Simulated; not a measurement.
A crystal relaxed with r2SCAN in a plane-wave code has space group Amm2 (No. 38) and a = 4.349 Å, b = 8.692 Å, c = 12.274 Å.

| atom | site | x | y | z |
| --- | --- | --- | --- | --- |
| Xx | 2a | 0.0000 | 0.5000 | 0.5002 |
| Ga | 4e | 0.5000 | 0.2502 | 0.7500 |
| Ga | 2a | 0.0000 | 0.5000 | 0.9998 |
| Sb | 2b | 0.5000 | 0.5000 | 0.6256 |
| Sb | 4d | 0.0000 | 0.2506 | 0.8747 |
| Sb | 2b | 0.5000 | 0.5000 | 0.1250 |

The r2SCAN gap is direct at Γ: 0.56 eV. The HSE06 gap is direct at Γ: 0.92 eV. Meshes: r2SCAN 6×4×4, HSE06 4×2×2.

Problem. Which element is Xx?
A. B
B. In
C. Al
D. Tl

Solution. C. Xx is Al: AlGa3Sb4, ordered on the zincblende lattice (Amm2) with 8 atoms a cell. Al has 4 Sb at 2.66–2.67 Å; Ga has 4 Sb at 2.65–2.66 Å; Ga has 4 Sb at 2.66 Å; Sb has 2 Ga at 2.65 Å and 2 Al at 2.66 Å; Sb has 3 Ga at 2.66 Å and 1 Al at 2.67 Å; Sb has 4 Ga at 2.66 Å.

Spin-unpolarised throughout. Whether this structure exists isn't addressed.

No spin-orbit coupling is included; it can move band edges with weight on the heavy atoms by tenths of an eV.

The meshes of the hybrids are coarse, so their gaps aren't converged to the digits shown.

Timing: 6 timed runs behind this (inputs of 8 atoms) needed 8.8 to 75 s of wall time each (median 24 s), on 4 threads of AMD EPYC 9B45 (Zen 5). Among them: r2SCAN single point, 9.4 s; r2SCAN relaxation, 32 s; HSE06 single point, 75 s. The times give a sense of scale, and aren't a controlled comparison. The hosts were shared, so the times are rough. The program was a development build.
